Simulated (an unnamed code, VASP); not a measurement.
**One calculation of GaP, two programs**

INCAR

```
ALGO = Normal ; DIPOL = 0.5 0.5 0.380
EDIFF = 1E-6 ; ENCUT = 520
GGA = PE ; IDIPOL = 3
ISIF = 2 ; ISMEAR = 0
IVDW = 12 ; LASPH = T
LCHARG = F ; LDIPOL = T
LREAL = F ; LWAVE = F
NBANDS = 26 ; NELM = 80
PREC = Accurate ; SIGMA = 0.05
```

KPOINTS

```
k-points
0
Gamma
  9 9 1
```

POSCAR

```
GaP
1.0
    3.8810979809      0.0000000000      0.0000000000
   -1.9405489905      3.3611294461      0.0000000000
    0.0000000000      0.0000000000     18.2908084212
Ga P
2 2
Direct
    0.3333333333      0.6666666667      0.2676428563
    0.6666666667      0.3333333333      0.5139635277
    0.6666666667      0.3333333333      0.2460252109
    0.3333333333      0.6666666667      0.4923458823
```

Input for the unnamed code:

```yaml
crystal:
  lattice:
    - [3.8810979809, 0.0, 0.0]
    - [-1.9405489905, 3.3611294461, 0.0]
    - [0.0, 0.0, 18.2908084212]
  atoms:
    - { symbol: Ga, position: [0.3333333333, 0.6666666667, 0.2676428563] }
    - { symbol: P, position: [0.6666666667, 0.3333333333, 0.2460252109] }
    - { symbol: Ga, position: [0.6666666667, 0.3333333333, 0.5139635277] }
    - { symbol: P, position: [0.3333333333, 0.6666666667, 0.4923458823] }
basis:
  ecutwfc: 420
kpoints:
  mp_grid: { grid: [9, 9, 1] }
hamiltonian:
  xc: pbe
  dispersion: d3bj
scf:
  occupations: { method: gaussian, width: 0.05 }
output:
  forces: true
  eigenvalues: true
efield:
  axis: 3
  dipole_correction: true
  ramp_width: 0.04
```

Alike in both runs: task single point; functional PBE; dispersion D3(BJ); k mesh 9 × 9 × 1; occupations gaussian, width 0.05 eV; no spin polarisation.

|  | VASP | unnamed code |
| --- | --- | --- |
| version | VASP 6.6.1 | unnamed code |
| potentials or method | VASP PAW PBE potentials, release 64 (Ga_d, P) | scalar-relativistic, plane waves, PAW |
| plane-wave cutoff (eV) | 520 | 420 |
| valence electrons in the cell | 36 | 36 |

The unnamed code gave:

- gap on the k mesh at the Fermi level (eV): 0.86
- least direct gap on the mesh (eV): 1.26
- rms of the force components (eV/Å): 0.042

Task: Estimate VASP's values.

Result: gap on the k mesh at the Fermi level (eV): 0.88; least direct gap on the mesh (eV): 1.26; rms of the force components (eV/Å): 0.042.

Time and hardware:

|  | unnamed code | VASP |
| --- | --- | --- |
| wall time | 12 s | not given |
| run on | 1 thread | 1 core |
| processor | Arm Neoverse N1 | Intel Xeon Platinum 8375C (Ice Lake) |
| launch command | `dft run input.yaml --threads 1 --pin off --max-ram 3072MiB --backend cpu --events-out ev --progress --plain --runs-dir out` | `mpirun -np 1 vasp_std > vasp.out` |

Each time is that of a single run on a shared host, so it is rough. A time includes anything else that the run computed. The unnamed code was a development build.
